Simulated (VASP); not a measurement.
Input of a VASP 6.6.1 run:

INCAR

```
SYSTEM = GaN
ALGO     = Normal         ! electronic algorithm
EDIFF    = 1E-6           ! SCF threshold, eV
ENCUT    = 520            ! plane-wave cutoff, eV
GGA      = PE             ! functional
ISIF     = 2              ! what is computed and relaxed
ISMEAR   = 0              ! smearing method
KPAR     = 8            
LASPH    = .True.         ! aspherical terms in the spheres
LCHARG   = .True.         ! write CHGCAR
LREAL    = .False.        ! projectors in reciprocal space
LVHAR    = .True.       
LWAVE    = .False.        ! write WAVECAR
NELM     = 60             ! most SCF steps
PREC     = Accurate       ! precision mode
SIGMA    = 0.02           ! smearing width, eV
```

The input KPOINTS:

```
k-points
0
Gamma
  8 5 4
  0 0 0
```

Contents of POSCAR:

```
GaN                                     
1.0
    3.0865822896      0.0000000000      0.0000000000
    0.0000000000      5.0002633091      0.0000000000
    0.0000000000      0.0000000000      5.7340422809
  Ga              N             
     4     4
Direct
     0.0000000000000000    0.0033130795690278    0.3355251195949928
     0.5000000000000000    0.0033130795690278    0.8355251195949926
     0.5000000000000000    0.5033130795690278    0.1644748804050073
     0.0000000000000000    0.5033130795690278    0.6644748804050074
     0.0000000000000000    0.6186869204309721    0.3400475256291763
     0.5000000000000000    0.6186869204309721    0.8400475256291764
     0.5000000000000000    0.1186869204309721    0.1599524743708238
     0.0000000000000000    0.1186869204309721    0.6599524743708236
```

Potentials or basis: VASP PAW PBE potentials, release 64 (Ga_d, N).

Launch:

```console
$ cat potpaw_PBE.64/Ga_d/POTCAR potpaw_PBE.64/N/POTCAR > POTCAR
$ mpirun -np 8 vasp_std > vasp.out
```

Problem. What does it give for the band gap on the k mesh?

Solution. 1.96 eV.

Problem. What does it give for the pressure?

Solution. 11.7 GPa.

Stress tensor (GPa, compression positive):
```
15.94  0.00  0.00
 0.00 19.10  0.00
 0.00  0.00  0.11
```

Expect the measured gap to be larger: semilocal functionals such as PBE lack the derivative discontinuity.

Run time: the VASP run behind this (8 atoms in its input) took 19 s on 8 MPI ranks of AMD EPYC 9R45 (Zen 5). The host was shared with other jobs, which can slow a run.
